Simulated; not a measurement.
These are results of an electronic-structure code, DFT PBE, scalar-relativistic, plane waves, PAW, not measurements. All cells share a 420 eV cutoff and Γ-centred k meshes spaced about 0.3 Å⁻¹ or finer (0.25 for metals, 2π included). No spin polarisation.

Relaxed structures of B₄PdRu₂, with energies over the first row. Coordination counts B atoms around Pd and Ru (those within 1.25 times the shortest such distance or 1.15 times the sum of covalent radii; a plus sign parts nearer from farther groups; a slash parts the counts of unlike sites).

```tsv
#	form	sites	V (Å³/atom)	coordination	ΔE (meV/atom)
1	P3m1	B 1b, 1c, 1c, 1b; Ru 1c, 1b; Pd 1a	10.0	Ru 4/8, Pd 3+3	0
2	I4/mmm	B 8h; Ru 4d; Pd 2a	9.7	Ru 8, Pd 4	65
3	Imm2	B 2b, 2b, 2a, 2a; Ru 2a, 2b; Pd 2a	9.5	Ru 7/12, Pd 7	83
```

A further structure, relaxed alike:

```cif
data_structure
_symmetry_space_group_name_H-M 'Immm'
_symmetry_Int_Tables_number 71
_cell_length_a 3.0113
_cell_length_b 3.4515
_cell_length_c 12.9201
_cell_angle_alpha 90.000
_cell_angle_beta 90.000
_cell_angle_gamma 90.000
_cell_volume 134.29
loop_
_atom_site_label
_atom_site_type_symbol
_atom_site_symmetry_multiplicity
_atom_site_Wyckoff_symbol
_atom_site_fract_x
_atom_site_fract_y
_atom_site_fract_z
_atom_site_occupancy
B1 B 4 j 0.00000 0.50000 0.92720 1
B2 B 4 i 0.00000 0.00000 0.65473 1
Ru1 Ru 4 i 0.50000 0.50000 0.68134 1
Pd1 Pd 2 b 0.50000 0.00000 0.00000 1
```

Question: Where does it fall in the ranking, and at what energy?

Answer: It is the highest, 103 meV/atom above row 1, with space group Immm (No. 71) and 9.6 Å³/atom. Counting B atoms around Pd and Ru, this cell has Ru 7, Pd 12 and row 1 has Ru 4/8, Pd 3+3. This cell holds B–B chains (shortest 1.84 Å); row 1 holds B–B nets (shortest 1.80 Å). Around B on its first site lie 3 B at 1.84–1.88 Å, 2 Ru at 2.22 Å and 4 Pd at 2.48 Å; B on its second site has 2 B at 1.84 Å, 1 Ru at 2.12 Å, 4 Ru at 2.32 Å and 2 Pd at 2.64 Å; Ru has 7 B at 2.12–2.32 Å and 2 Pd at 2.78 Å; Pd has 8 B at 2.48 Å, 4 B at 2.64 Å and 4 Ru at 2.78 Å.

For metals, differences of a few meV/atom aren't resolved. Trial moments fell under 0.15 μB along the way in P3m1, I4/mmm, Imm2 and Immm; another start might hold them. With atoms moved at random, row 1 and row 2 came back. Row 3 and the further cell had no clear such test and can be saddle points.

Wall-clock times, where recorded: PBE single point (4 runs, 7 atoms), 14 to 89 s each on one thread; PBE cell relaxation (4 runs, 7 atoms), 52 s to 8.2 min each on one thread; PBE phonon run, 16 min on 3 threads. They ran on Intel Xeon Platinum 8375C (Ice Lake). Launch command of the longest: `dft run input.yaml --threads 3 --pin off --max-ram 7680MiB --backend cpu --events-out ev --progress --plain --runs-dir out`. The times give a sense of scale, and aren't a controlled comparison. The hosts were shared, so the times are rough. The program was a development build.
